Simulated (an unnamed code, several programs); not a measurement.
An ordered 8-atom cell of In4AsN3 on the zincblende lattice (P-43m), relaxed with PBE in the unnamed code (plane waves, PAW): it is cubic, P-43m (No. 215); a = 5.331 Å in the conventional setting, 18.94 Å³ an atom. Around N lie 4 In at 2.25 Å; around In lie 3 N at 2.25 Å and 1 As at 2.52 Å; around As lie 4 In at 2.52 Å. The cell was then scaled with its shape and fractional coordinates held, which makes it stiffer than a relaxed compression. Simulation only: spin-unpolarised, and no claim that this is the phase found in nature.

```
V (Å³/atom)  E (meV/atom)
     17.801         22.44
     18.369          5.36
     18.938          0.00
     20.074         17.59
```

Q: Pass a cubic E = c₀ + c₁u + c₂u² + c₃u³, with u = V − 18.796 Å³, through these points.

A: c₀ = 0.33, c₁ = -4.593, c₂ = 16.160, c₃ = -1.5643 (meV and Å³).

Q: Where is the minimum, and what bulk modulus follows?

A: dE/du = 0 at u = +0.145, so V₀ = 18.94 Å³. B = V₀ d²E/dV² = 18.94 × (2c₂ + 6c₃u) = 18.94 × 30.957 = 586 meV/Å³, and 1 meV/Å³ is 0.16022 GPa: 94 GPa. A third-order Birch-Murnaghan fit to all five points gives 18.94 Å³ and 93 GPa.

Q: Predict the energy and the pressure at the withheld volume, 19.506 Å³.

A: With u = +0.710: E ≈ 4.66 meV and P = −dE/dV ≈ -2.56 GPa. The run gives 4.62 meV and, from its stress, -2.54 GPa.

Timing: 5 of the runs behind this (PBE single point; inputs of 8 atoms) needed 2.6 to 3.2 s of wall time each (median 2.7 s), on 2 threads of Arm Neoverse V2. Launch command: `dft run input.yaml --threads 2 --pin off --max-ram 3686MiB --backend cpu --events-out ev --progress --plain --runs-dir out`. The hosts were shared, and the unnamed code was a development build.
